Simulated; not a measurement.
Input

```yaml
crystal:
  lattice:
    - [3.988622836, 0.0, 0.0]
    - [-1.994311418, 3.4542487021, 0.0]
    - [0.0, 0.0, 2.3969676468]
  atoms:
    - { symbol: Ni, position: [1.0, 0.0, 0.0] }
    - { symbol: Ni, position: [0.3333333333, 0.6666666667, 0.5] }
    - { symbol: Ni, position: [0.6666666667, 0.3333333333, 0.5] }
hamiltonian:
  xc: lda
  pseudopotentials:
    kind: paw
    paw:
      Ni: "pseudopotentials/Ni.paw"
basis:
  ecutwfc: 420
  fft_grid_basis: typed
kpoints:
  mp_grid: { grid: [11, 11, 15], shift: [0, 0, 0] }
magnetization:
  spin_polarized: false
scf:
  occupations: { method: fermi_dirac, width: 0.1 }
  lower_state_search: "off"
output:
  stress: true
  write_density: true
  write_potential: true
  elf: true
  volumetric_format: npy
```

and its output:

```
Warning: the record states the generating functional pbe (its physics header spells it `PBE`), which answers neither for hamiltonian.xc's functional nor for the lda family's — results may be inconsistent (PPs are generated against a specific XC)
Engine: dft, x86_64-unknown-linux-gnu
Pseudopotentials: kind: paw
Pseudopotential: Ni, paw, valence charge 18, recommended cutoff 420 eV (normal) 
Functional definition: SPW92
  exchange = slater_x
  correlation = pw_c
Crystal: 3 atoms, lattice volume = 33.025 Å³
Basis set: ecut = 420 eV, 657 PW (Γ)
Bands: 33, of which v1, the nominal top of the filled ones, is band 27 counted from 1 (26 counted from 0)
Symmetry: 24 space group operations
Space group: P6/mmm (ITA 191), of the structure as read, at distance tolerance 3.2e-5 Å
k-points: 128 of 1815
Non-local potential: Ni, projectors of the file, l = 0: 3, l = 1: 2, l = 2: 3, l = 3: 1
PAW form: soft (Blöchl's): semilocal exchange-correlation on the pseudo side does not see the compensation charge
PAW frozen core: Ni, regenerated for the run's functional, and the local potential with it (the file was generated under x = pbe(κ = 0.804, μ = 0.2195149727645171), c = pbe(β = 0.06672455060314922))
PAW one-centre angular grid: Ni, 590 points (default); XC on 64 Gauss nodes
Initial density: superposition of atomic densities (neutral atoms: chi_scale 0, normalization atom), corrected by the library's trained network
Initial wavefunctions: pseudopotential atomic-orbital guess
Functional: x = slater, c = lda
SCF iter   1: F=—  HF=-17319.669654 eV  |F-HF|=—  |Δ(HF+E_count)|=         —  Δρ=2.93e-2  dr2=1.27e-1  ethr=1.77e-3  ⟨swp⟩=4.8  Hψ=13661  notcnv=0  defer=30
SCF iter   2: F=—  HF=-17319.647301 eV  |F-HF|=—  |Δ(HF+E_count)|=   2.24e-2  Δρ=1.07e-2  dr2=1.96e-2  ethr=2.35e-4  ⟨swp⟩=3.0  Hψ=8963  notcnv=0  defer=40
SCF iter   3: F=—  HF=-17319.644893 eV  |F-HF|=—  |Δ(HF+E_count)|=   2.41e-3  Δρ=1.44e-3  dr2=3.37e-4  ethr=3.63e-5  ⟨swp⟩=2.3  Hψ=6167  notcnv=0  defer=40
SCF iter   4: F=—  HF=-17319.644826 eV  |F-HF|=—  |Δ(HF+E_count)|=   6.65e-5  Δρ=1.02e-3  dr2=1.16e-4  ethr=6.24e-7  ⟨swp⟩=2.3  Hψ=7416  notcnv=0  defer=40
SCF iter   5: F=—  HF=-17319.644807 eV  |F-HF|=—  |Δ(HF+E_count)|=   1.99e-5  Δρ=1.00e-4  dr2=1.60e-6  ethr=2.15e-7  ⟨swp⟩=1.0  Hψ=4186  notcnv=0  defer=40
SCF iter   6: F=—  HF=-17319.644807 eV  |F-HF|=—  |Δ(HF+E_count)|=   5.77e-9  Δρ=1.87e-5  dr2=5.50e-8  ethr=1.85e-10  ⟨swp⟩=11.8  Hψ=34630  notcnv=0
SCF iter   7: F=-17319.644807 eV  HF=-17319.644807 eV  |F-HF|=2.32e-9  |Δ(HF+E_count)|=   5.88e-9  Δρ=5.34e-6  dr2=2.16e-9  ethr=1.02e-10  ⟨swp⟩=6.7  Hψ=27975  notcnv=0
SCF 1 converged in 7 iterations: F = -17319.644807 eV  dr2 = 2.16e-9
SCF converged after 7 iterations
Free energy (F): -17319.644807 eV
Harris-Foulkes:  -17319.644807 eV  (|F-HF|=2.32e-9)
Internal energy: -17319.384465 eV  (E = F + TS)
E sigma→0 (E₀):  -17319.514636 eV
Entropy (-TS):   -0.260341 eV (-86.780 meV/atom)
Fermi energy:    17.310175 eV
--- Per-component energies (eV) ---
  E_band       = -875.332624
  E_kinetic    = 849.153172
  E_local      = -10407.675201  (includes V_loc(G=0)·N_el)
  E_nonlocal   = 1917.597216
  E_hartree    = 4335.875704
  E_xc         = -253.197025
  E_vxc        = -327.756842  (∫ρ·V_xc dr)
  E_paw        = -4690.201336  (= ΣΔE_a)
  E_vpaw       = -1578.403637  (= ΣTr[D̂ρ^β])
  E_aug_tail   = 0.001123  (compensation charges beyond the density's cutoff)
  E_ewald      = -9072.240480
  E_core_change = 1.302361  (= ΣΔE_core)
  E_smearing   = -0.260341  (= −TS)
  E_closure    = 0.000000  (closes the sum)
  Σ components = -17319.644807   (vs F -17319.644807, Δ=0.00e0)
--- Stress (GPa, compression-positive) ---
      -15.832331      -0.000000       0.000000
       -0.000000     -15.832331       0.000000
        0.000000       0.000000     -15.490229
  P = ⅓ Tr σ = -15.7183 GPa (-157.183 kbar)
--- Band table (eV; the first three rows and the last of 128) ---
  k-point 0: bands = ["-84.9287", "-84.8796", "-84.7830", "-45.8429", "-45.8429", "-45.6854", "-45.6854", "-45.6255", "-45.5789", "-45.5733", "-45.5403", "-45.5403", "8.4399", "13.4429", "14.5820", "14.5820", "14.6002", "14.6002", "14.6961", "15.1590", "15.7521", "15.7521", "16.2816", "16.2816", "16.3311", "16.3311", "17.3912", "17.3912", "23.5592", "23.5592", "23.5797", "23.5797", "25.6300"]
  k-point 1: bands = ["-84.9278", "-84.8788", "-84.7823", "-45.8420", "-45.8420", "-45.6838", "-45.6838", "-45.6328", "-45.5871", "-45.5808", "-45.5404", "-45.5404", "8.5646", "13.5143", "14.5401", "14.5401", "14.5633", "14.5633", "14.8080", "15.2323", "15.7004", "15.7004", "16.3170", "16.3170", "16.3499", "16.3499", "17.3603", "17.3603", "23.6970", "23.6970", "23.6989", "23.6989", "25.6735"]
  k-point 2: bands = ["-84.9253", "-84.8765", "-84.7801", "-45.8397", "-45.8397", "-45.6795", "-45.6795", "-45.6534", "-45.6104", "-45.6018", "-45.5408", "-45.5408", "8.9335", "13.7116", "14.4151", "14.4151", "14.4607", "14.4607", "15.1320", "15.4498", "15.6158", "15.6158", "16.2696", "16.2696", "16.4916", "16.4916", "17.2862", "17.2862", "24.0371", "24.0371", "24.1035", "24.1035", "25.8027"]
  k-point 127: bands = ["-84.8870", "-84.8822", "-84.7653", "-45.8676", "-45.7737", "-45.7668", "-45.7562", "-45.7376", "-45.7242", "-45.6274", "-45.5426", "-45.5404", "13.0536", "13.7610", "14.0586", "14.2470", "14.3549", "14.4683", "15.1527", "15.5032", "15.8495", "15.8731", "16.3488", "17.2488", "17.2953", "17.4478", "17.5074", "18.9644", "20.4527", "21.4428", "23.6153", "24.0005", "24.9561"]
```

The run behind this (3 atoms in its input) took 5.2 s of wall time on 2 threads of Intel Xeon Platinum 8488C (Sapphire Rapids). The host was shared, so the time is rough. The program was a development build.
